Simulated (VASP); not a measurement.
# InAs: molecular dynamics with the cell free or held by constraints

InAs, F-43m (no. 216), 8 atoms in the cell. PBE, constrained or biased molecular dynamics; PAW potentials In, As (PBE set).

| Held coordinates | Spread of the volume (Å³) |
|---|---|
| none | 2.54 |
| volume held, shape free | 0.00 |
| angles held, lengths free | 1.27 |
| lengths in step, angles held | 2.09 |

Limits: each run has its own random start, so only a spread that vanishes tells of a constraint; the run is only 0.12 ps long, so its averages are rough.

## Input of the first row

INCAR:
```
SYSTEM = InAs
PREC = Normal
EDIFF = 1E-5
LREAL = .FALSE.
ALGO = Normal
NELMIN = 4
ISYM = 0
LWAVE = .FALSE.
LCHARG = .FALSE.
IBRION = 0
ISIF = 3
TEBEG = 300
POTIM = 2.0
RANDOM_SEED = 216261 0 0
ENCUT = 290
ISMEAR = 0
SIGMA = 0.05
MDALGO = 3
LANGEVIN_GAMMA = 10 10
LANGEVIN_GAMMA_L = 10
PMASS = 1000
NSW = 60
```

KPOINTS:
```
k-points
0
Gamma
  3 3 3
```

POSCAR:
```
InAs
1.0
    6.0360000000      0.0000000000      0.0000000000
    0.0000000000      6.0360000000      0.0000000000
    0.0000000000      0.0000000000      6.0360000000
In As
4 4
Direct
    0.0000000000      0.0000000000      0.0000000000
    0.0000000000      0.5000000000      0.5000000000
    0.5000000000      0.0000000000      0.5000000000
    0.5000000000      0.5000000000      0.0000000000
    0.2500000000      0.2500000000      0.2500000000
    0.2500000000      0.7500000000      0.7500000000
    0.7500000000      0.2500000000      0.7500000000
    0.7500000000      0.7500000000      0.2500000000
```

Commands:
```
cat potpaw_PBE.64/In/POTCAR potpaw_PBE.64/As/POTCAR > POTCAR
mpirun -np 4 vasp_std > vasp.out
```

ICONST of row 4:
```
LA 1 2 0
LA 1 3 0
LA 2 3 0
LR 1 0
LR 2 0
LR 3 0
S 1.0 0.0 0.0 0.0 0.0 0.0 0
S 0.0 1.0 0.0 0.0 0.0 0.0 0
S 0.0 0.0 1.0 0.0 0.0 0.0 0
S 0 0 0 1 -1 0 0
S 0 0 0 1 0 -1 0
```

VASP 6.6.1 took 66 s on 4 cores (Intel Xeon 6975P-C (Granite Rapids)), a shared host.
